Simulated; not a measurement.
## Relaxing Sn3Cl

Theory: DFT PBE, scalar-relativistic, plane waves, PAW. Cutoff 420 eV, Γ-centred k mesh, Gaussian smearing, no spin polarisation in the final step.

Sn3Cl was placed on the anti-AlF3 structure type (R-3c, No. 167), with Cl in place of Al, Sn in place of F, at a guessed volume.

```
Sn Cl
1.0
     3.38111    1.95208    5.69001
    -3.38111    1.95208    5.69001
     0.00000   -3.90416    5.69001
Sn Cl
6 2
Direct
  0.17750 0.32250 0.75000
  0.75000 0.17750 0.32250
  0.32250 0.75000 0.17750
  0.82250 0.67750 0.25000
  0.25000 0.82250 0.67750
  0.67750 0.25000 0.82250
  0.50000 0.50000 0.50000
  0.00000 0.00000 0.00000
```

Cell and atoms relax at zero pressure; the relaxation can't lower the symmetry of the start. After a coarse first stage the cell is made exact in the group found at 0.06 Å.

Formation energies are uncorrected and refer to the elements' standard structures at the same level (Cl₂ as a molecule).

Problem. What does it relax into?

Solution. It keeps R-3c (No. 167), but not the shape of the type it started on. Conventional cell: a = 7.551 Å, c = 13.877 Å. Sn is coordinated by 2 Cl at 3.10 Å, 4 Sn at 3.18–3.28 Å, 4 Sn at 3.69 Å and 2 Cl at 3.95 Å; around Cl lie 6 Sn at 3.10 Å.

Space group R-3c:H (No. 167). a = 7.551 Å, b = 7.551 Å, c = 13.877 Å, α = 90.00°, β = 90.00°, γ = 120.00°
```json
{"atom": "Sn", "site": "18e", "symmetry": ".2", "x": "0.9172", "y": "0.3333", "z": "0.0833"}
{"atom": "Cl", "site": "6b", "symmetry": "-3.", "x": "0.3333", "y": "0.6667", "z": "0.1667"}
```

Problem. What are its volume, energy, density and gap?

Solution. The volume per atom is 28.55 Å³, the density is 5.69 g/cm³ and the energy over the elements is -0.07 eV/atom. The gap on the 6×6×6 mesh is 0 eV (a metal).

The final run used a 6×6×6 mesh on its 8-atom cell and 0.10 eV smearing. The k mesh leaves about 4 meV/atom of noise in metals. A structure relaxed within its symmetry needn't be a true minimum.

Cost: 3 runs of about 3.9 core-minutes in all, on Intel Xeon Platinum 8488C (Sapphire Rapids) (shared hosts).